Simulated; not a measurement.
Structure: an ordered 8-atom cell of AlB3As4 on the zincblende lattice (R3m), at its r2SCAN minimum. The symmetry is R3m (No. 160, trigonal); conventional cell a = 3.525 Å, c = 35.322 Å, 15.84 Å³ an atom. Around B lie 4 As at 2.07–2.14 Å; around Al lie 4 As at 2.31–2.47 Å; around As lie 4 B at 2.07–2.14 Å; around As lie 3 B at 2.14 Å and 1 Al at 2.47 Å; around As lie 1 B at 2.07 Å and 3 Al at 2.31 Å.

The questions ask for values computed with an electronic-structure code on this geometry. Note: simulated data, non-magnetic, for a generated structure that need not be the stable one.

Given (8×8×8 mesh): The r2SCAN gap is indirect, 0.37 eV (Γ to k = (0.281, 0.281, -0.146)), below the direct gap of 1.13 eV at Γ.

**Question.** Estimate the gap with PBE+SOC on 8×8×8.

**Answer.** PBE+SOC gives an indirect gap of 0.01 eV, from Γ to k = (0.281, 0.281, -0.146); the least direct gap is 0.74 eV at Γ. (With 0.02 eV of smearing so small a gap leaves both edges partly filled, and it could close between the points sampled.) The gap differs by -0.36 eV from r2SCAN's.

**Question.** Estimate the gap with HSE06 on 6×6×6.

**Answer.** With HSE06 the valence top lies at Γ and the conduction bottom at k = (0.281, 0.281, -0.146), 0.72 eV higher; the smallest vertical gap, at Γ, is 1.63 eV. The gap differs by +0.35 eV from r2SCAN's.

**Question.** Roughly how does the cost of the HSE06 run (6×6×6) compare with r2SCAN's (8×8×8)?

**Answer.** About 17 times as much (25 core-minutes against 90 core-seconds, on 4 threads of Arm Neoverse V2 (shared host)).

Only the levels marked +SOC include spin-orbit coupling.

Where an edge lies off the special points, it is a point of the mesh or the k point where a search put PBE's edge or least direct gap, reused for the other functionals, whose own edges may lie a little apart.

Coordinates of k points refer to the reciprocal vectors of the primitive cell of the runs.

PBE's own run along the path (0.17 eV) came before the search for the edges and missed one, so it isn't listed.
